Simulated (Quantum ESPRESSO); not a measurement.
# SiC (Moissanite 3C): modes at Γ and the response to a field, part 3 of 5

Which modes does SiC (Moissanite 3C) have at the zone centre?

Quantum ESPRESSO 7.5; DFT PBE, scalar-relativistic, plane waves, PseudoDojo norm-conserving pseudopotentials.

So far. Step 5 (Zone-centre response): The acoustic modes at Γ come out as far as 1.4 cm⁻¹ from zero, where they should vanish, a small numerical error; the Born charges miss their sum rule by 0.0014 e, which is good. Step 6 (Modes with the sum rule): The rule moves no optical mode by more than 0.1 cm⁻¹.

### 7. A frozen mode

The atoms are moved along one mode, by 0.015 Å at most in any Cartesian component, and the restoring forces give its frequency without the response code: a check of the response kernel of this functional.

frozen.in

```
 &control
    calculation='scf',
    prefix='x',
    outdir='./tmp',
    pseudo_dir='./pseudo',
    tprnfor=.true.,
 /
 &system
    ibrav=2,
    celldm(1)=8.27673518,
    nat=2,
    ntyp=2,
    ecutwfc=90.0,
    occupations='fixed',
    nbnd=6,
 /
 &electrons
    conv_thr=1.0d-11,
    mixing_beta=0.7,
    electron_maxstep=100,
 /
ATOMIC_SPECIES
 Si     28.0850  Si.upf
 C      12.0110  C.upf
ATOMIC_POSITIONS crystal
 Si     0.001464655  -0.001464655   0.001464655
 C      0.246575233   0.253424767   0.246575233
K_POINTS automatic
 12 12 12 0 0 0
```

On the command line:

```
> OMP_NUM_THREADS=1 mpirun -n 4 pw.x -nk 4 -in frozen.in > frozen.out
```

The log of the run:

```text
[banner, memory and clock lines left out]
Program PWSCF v.7.5

     G-vector sticks info

     bravais-lattice index     =            2
     lattice parameter (alat)  =       8.2767  a.u.
     unit-cell volume          =     141.7481 (a.u.)^3
     number of atoms/cell      =            2
     number of atomic types    =            2
     number of electrons       =         8.00
     number of Kohn-Sham states=            6
     kinetic-energy cutoff     =      90.0000  Ry
     charge density cutoff     =     360.0000  Ry
     scf convergence threshold =      1.0E-11
     mixing beta               =       0.7000
     number of iterations used =            8  plain     mixing
     Exchange-correlation= PBE
                           (   1   4   3   4   0   0   0)

     celldm(1)=   8.276735  celldm(2)=   0.000000  celldm(3)=   0.000000
     celldm(4)=   0.000000  celldm(5)=   0.000000  celldm(6)=   0.000000

     crystal axes: (cart. coord. in units of alat)
               a(1) = (  -0.500000   0.000000   0.500000 )
               a(2) = (   0.000000   0.500000   0.500000 )
               a(3) = (  -0.500000   0.500000   0.000000 )

     reciprocal axes: (cart. coord. in units 2 pi/alat)
               b(1) = ( -1.000000 -1.000000  1.000000 )
               b(2) = (  1.000000  1.000000  1.000000 )
               b(3) = ( -1.000000  1.000000 -1.000000 )

     PseudoPot. # 1 for Si read from file:
     ./pseudo/Si.upf
     Pseudo is Norm-conserving + core correction, Zval =  4.0
     Using radial grid of 1510 points,  6 beta functions with:
                l(1) =   0
                l(2) =   0
                l(3) =   1
                l(4) =   1
                l(5) =   2
                l(6) =   2

     PseudoPot. # 2 for C  read from file:
     ./pseudo/C.upf
     Pseudo is Norm-conserving + core correction, Zval =  4.0
     Using radial grid of 1248 points,  4 beta functions with:
                l(1) =   0
                l(2) =   0
                l(3) =   1
                l(4) =   1

     atomic species   valence    mass     pseudopotential
     Si                4.00    28.08500     Si( 1.00)
     C                 4.00    12.01100     C ( 1.00)

      4 Sym. Ops. (no inversion) found

   Cartesian axes

     site n.     atom                  positions (alat units)
         1        Si     tau(   1) = (  -0.0014647   0.0000000   0.0000000  )
         2        C      tau(   2) = (  -0.2465752   0.2500000   0.2500000  )

     number of k points=   280

     Number of k-points >= 100: set verbosity='high' to print them.

     Dense  grid:    16361 G-vectors     FFT dimensions: (  36,  36,  36)

     Initial potential from superposition of free atoms

     starting charge       7.9993, renormalised to       8.0000
     Starting wfcs are    8 randomized atomic wfcs

     per-process dynamical memory:    28.5 Mb

     Self-consistent Calculation

     iteration #  1     ecut=    90.00 Ry     beta= 0.70
     Davidson diagonalization with overlap
     ethr =  1.00E-02,  avg # of iterations =  3.6

     total energy              =     -20.38522423 Ry
     estimated scf accuracy    <       0.42738884 Ry

     iteration #  2     ecut=    90.00 Ry     beta= 0.70
     Davidson diagonalization with overlap
     ethr =  5.34E-03,  avg # of iterations =  2.0

     total energy              =     -20.51774497 Ry
     estimated scf accuracy    <       0.15054511 Ry

     iteration #  3     ecut=    90.00 Ry     beta= 0.70
     Davidson diagonalization with overlap
     ethr =  1.88E-03,  avg # of iterations =  1.7

     total energy              =     -20.53753211 Ry
     estimated scf accuracy    <       0.00326322 Ry

     iteration #  4     ecut=    90.00 Ry     beta= 0.70
     Davidson diagonalization with overlap
     ethr =  4.08E-05,  avg # of iterations =  5.5

     total energy              =     -20.53955703 Ry
     estimated scf accuracy    <       0.00307473 Ry

     iteration #  5     ecut=    90.00 Ry     beta= 0.70
     Davidson diagonalization with overlap
     ethr =  3.84E-05,  avg # of iterations =  2.0

     total energy              =     -20.53999137 Ry
     estimated scf accuracy    <       0.00004422 Ry

     iteration #  6     ecut=    90.00 Ry     beta= 0.70
     Davidson diagonalization with overlap
     ethr =  5.53E-07,  avg # of iterations =  6.0

     total energy              =     -20.54004072 Ry
     estimated scf accuracy    <       0.00003750 Ry

     iteration #  7     ecut=    90.00 Ry     beta= 0.70
     Davidson diagonalization with overlap
     ethr =  4.69E-07,  avg # of iterations =  1.8

     total energy              =     -20.54004460 Ry
     estimated scf accuracy    <       0.00000143 Ry

     iteration #  8     ecut=    90.00 Ry     beta= 0.70
     Davidson diagonalization with overlap
     ethr =  1.78E-08,  avg # of iterations =  3.4

     total energy              =     -20.54004569 Ry
     estimated scf accuracy    <       0.00000048 Ry

     iteration #  9     ecut=    90.00 Ry     beta= 0.70
     Davidson diagonalization with overlap
     ethr =  5.96E-09,  avg # of iterations =  1.0

     total energy              =     -20.54004565 Ry
     estimated scf accuracy    <       0.00000014 Ry

     iteration # 10     ecut=    90.00 Ry     beta= 0.70
     Davidson diagonalization with overlap
     ethr =  1.77E-09,  avg # of iterations =  2.0

     total energy              =     -20.54004568 Ry
     estimated scf accuracy    <          3.9E-09 Ry

     iteration # 11     ecut=    90.00 Ry     beta= 0.70
     Davidson diagonalization with overlap
     ethr =  4.89E-11,  avg # of iterations =  3.0

     total energy              =     -20.54004568 Ry
     estimated scf accuracy    <          3.3E-10 Ry

     iteration # 12     ecut=    90.00 Ry     beta= 0.70
     Davidson diagonalization with overlap
     ethr =  4.11E-12,  avg # of iterations =  3.0

     End of self-consistent calculation

     Number of k-points >= 100: set verbosity='high' to print the bands.

     highest occupied, lowest unoccupied level (ev):     9.4065   10.6814

!    total energy              =     -20.54004568 Ry
     estimated scf accuracy    <          3.1E-13 Ry

     The total energy is the sum of the following terms:
     one-electron contribution =       5.47651151 Ry
     hartree contribution      =       2.34500600 Ry
     xc contribution           =      -7.53558210 Ry
     ewald contribution        =     -20.82598109 Ry

     convergence has been achieved in  12 iterations

     Forces acting on atoms (cartesian axes, Ry/au):

     atom    1 type  1   force =     0.01554909   -0.00000000    0.00000000
     atom    2 type  2   force =    -0.01554909    0.00000000   -0.00000000

     Total force =     0.021990     Total SCF correction =     0.000000

     XML data file, charge density, pseudopotentials, collected wavefunctions
```

The job ended after 12 s (4 MPI ranks of Intel Xeon 6975P-C (Granite Rapids), shared host; 47 s of CPU time).

This step gave:

```
gap on the k-mesh              : 1.275 eV
frequency from the forces      : 776.8 cm⁻¹
frequency from linear response : 777 cm⁻¹
```

The forces give 776.8 cm⁻¹ against 777.0 cm⁻¹ from linear response after the sum rule.

### 8. The LO-TO splitting (1 0 0)

A longitudinal polar mode sets up a macroscopic field that stiffens it; the term hangs on the direction from which q goes to zero.

dynmat.in

```
 &input
    fildyn='g.dyn',
    asr='simple',
    fileig='dynmat.eig',
    q(1)=1.0,
    q(2)=0.0,
    q(3)=0.0,
 /
```

On the command line:

```
> dynmat.x -in dynmat.in > dynmat.out
```

The log of the run:

```text
[banner, memory and clock lines left out]
Program DYNMAT v.7.5

     Reading Dynamical Matrix from file g.dyn
     ...Force constants read
     ...epsilon and Z* read

     Polarizability (A^3 units)
     multiply by 0.334639 for Clausius-Mossotti correction
         9.970403   -0.000000   -0.000000
        -0.000000    9.970403   -0.000000
         0.000000   -0.000000    9.970403

     IR activities are in (D/A)^2/amu units

# mode   [cm-1]    [THz]      IR
    1     -0.00   -0.0000    0.0000
    2     -0.00   -0.0000    0.0000
    3      0.00    0.0000    0.0000
    4    777.02   23.2946   19.8408
    5    777.02   23.2946   19.8408
    6    945.00   28.3303   19.8408
```

It took 0.63 s on 1 thread.

This step gave:

```
highest mode moved by the LO-TO term : 945 cm⁻¹
```

Zone-centre frequencies as printed; negative means imaginary. Modes:

```csv
mode,frequency (cm⁻¹)
1,0
2,0
3,0
4,777
5,777
6,945
```

The field moves one mode, from 777 to 945 cm⁻¹; the others stay.

### 9. Self-consistent run for the response, volume × 0.94

Bonds stiffen under compression, so frequencies follow the volume; the atoms are not relaxed anew.

scf.in

```
 &control
    calculation='scf',
    prefix='x',
    outdir='./tmp',
    pseudo_dir='./pseudo',
    tprnfor=.true.,
    tstress=.true.,
 /
 &system
    ibrav=2,
    celldm(1)=8.10777481,
    nat=2,
    ntyp=2,
    ecutwfc=90.0,
    occupations='fixed',
    nbnd=6,
 /
 &electrons
    conv_thr=1.0d-12,
    mixing_beta=0.7,
    electron_maxstep=100,
 /
ATOMIC_SPECIES
 Si     28.0850  Si.upf
 C      12.0110  C.upf
ATOMIC_POSITIONS crystal
 Si     0.000000000   0.000000000   0.000000000
 C      0.250000000   0.250000000   0.250000000
K_POINTS automatic
 12 12 12 0 0 0
```

On the command line:

```
> OMP_NUM_THREADS=1 mpirun -n 4 pw.x -nk 4 -in scf.in > scf.out
```

The log of the run:

```text
[banners, grids, parts of the stress and lines that vanish by symmetry left out]
[banner, memory and clock lines left out]
Program PWSCF v.7.5

[...]
kinetic-energy cutoff     =      90.0000  Ry
     charge density cutoff     =     360.0000  Ry
     scf convergence threshold =      1.0E-12
[...]
Exchange-correlation= PBE
                           (   1   4   3   4   0   0   0)
[...]
24 Sym. Ops. (no inversion) found
[...]
number of k points=    72
[...]
c_bands:  2 eigenvalues not converged
[...]
c_bands:  1 eigenvalues not converged
[...]
End of self-consistent calculation
[...]
highest occupied, lowest unoccupied level (ev):    10.0939   11.4131
!    total energy              =     -20.53629393 Ry
[...]
convergence has been achieved in  17 iterations
[...]
atom    1 type  1   force =    -0.00000000    0.00000000   -0.00000000
     atom    2 type  2   force =     0.00000000    0.00000000    0.00000000
     Total force =     0.000000     Total SCF correction =     0.000000
[...]
total   stress  (Ry/bohr**3)                   (kbar)     P=      147.78
[...]
XML data file, charge density, pseudopotentials, collected wavefunctions
```

Elapsed: 5.2 s, on 4 MPI ranks.

Numbers from this step:

| Quantity | Value |
| --- | --- |
| volume per atom | 9.872 Å³ |
| pressure | 14.78 GPa |
| gap on the k-mesh | 1.319 eV |

[end of part 3 of 5]

[Host names and launcher messages were left out of these logs when they were recorded.]

[Logs are printed without paths, hosts, clocks, repeated set-up lines and the standing remarks that a program may print on its own settings, such as how far it seeks lower states.]

[Hosts, paths, dates, database ids (printed as entryN), source tags and the programs' standing remarks are cut or masked in the printed files.]
